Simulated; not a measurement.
Computed with an electronic-structure code, DFT PBE, scalar-relativistic, plane waves, PAW. All cells share a 420 eV cutoff and Γ-centred k meshes spaced at most about 0.3 Å⁻¹ (2π included). No spin polarisation.

Temperature and zero-point effects are left out.

Two relaxed structures of SiSbS3:

A.

```
CELL_PARAMETERS angstrom
6.49176 0.00000 0.00000
-3.24588 5.62203 0.00000
0.00000 0.00000 7.82442
ATOMIC_POSITIONS crystal
Si 0.00000 0.00000 0.85328
Si 0.00000 0.00000 0.14672
Sb 0.66667 0.33333 0.95492
Sb 0.33333 0.66667 0.04508
S 0.69614 0.02089 0.76438
S 0.32474 0.30386 0.76438
S 0.97911 0.67526 0.76438
S 0.30386 0.97911 0.23562
S 0.02089 0.32474 0.23562
S 0.67526 0.69614 0.23562
```

B.

```
CELL_PARAMETERS angstrom
6.49258 0.00000 0.00000
-3.24595 5.62379 0.00000
-2.97804 -1.80310 7.91751
ATOMIC_POSITIONS crystal
Si 0.08973 0.04647 0.14497
Si 0.91027 0.95353 0.85503
Sb 0.30610 0.65255 0.95600
Sb 0.69390 0.34745 0.04400
S 0.12293 0.37847 0.23247
S 0.84017 0.74968 0.23259
S 0.46885 0.09561 0.23252
S 0.15983 0.25032 0.76741
S 0.53115 0.90439 0.76748
S 0.87707 0.62153 0.76753
```

Question: Which is lower in energy, and by how much?

Answer: They are level within the accuracy (under 1 meV/atom apart). A has space group P-3 (No. 147), 28.6 Å³/atom and a gap of 1.33 eV on its mesh; B has space group P-1 (No. 2), 28.9 Å³/atom and a gap of 1.46 eV. Counting S atoms around Sb and Si (those within 1.25 times the shortest such distance or 1.15 times the sum of covalent radii, 1.27 where that leaves under three; a plus sign parts nearer from farther groups), A and B both have Si 3, Sb 3+3. A and B both hold Si–Si pairs. Origin: A, invented; B, invented, then shaken at random and relaxed again.

Weakly bound directions are ill-defined at this level, which has no dispersion term (P-3, P-1), and this can change margins and order among such cells. These runs have no spin–orbit coupling, which can matter for Sb. Kohn–Sham gaps at this level usually fall short of measured ones. The missing spin–orbit coupling can work the other way here. Cells relaxed within their symmetry can be saddle points.
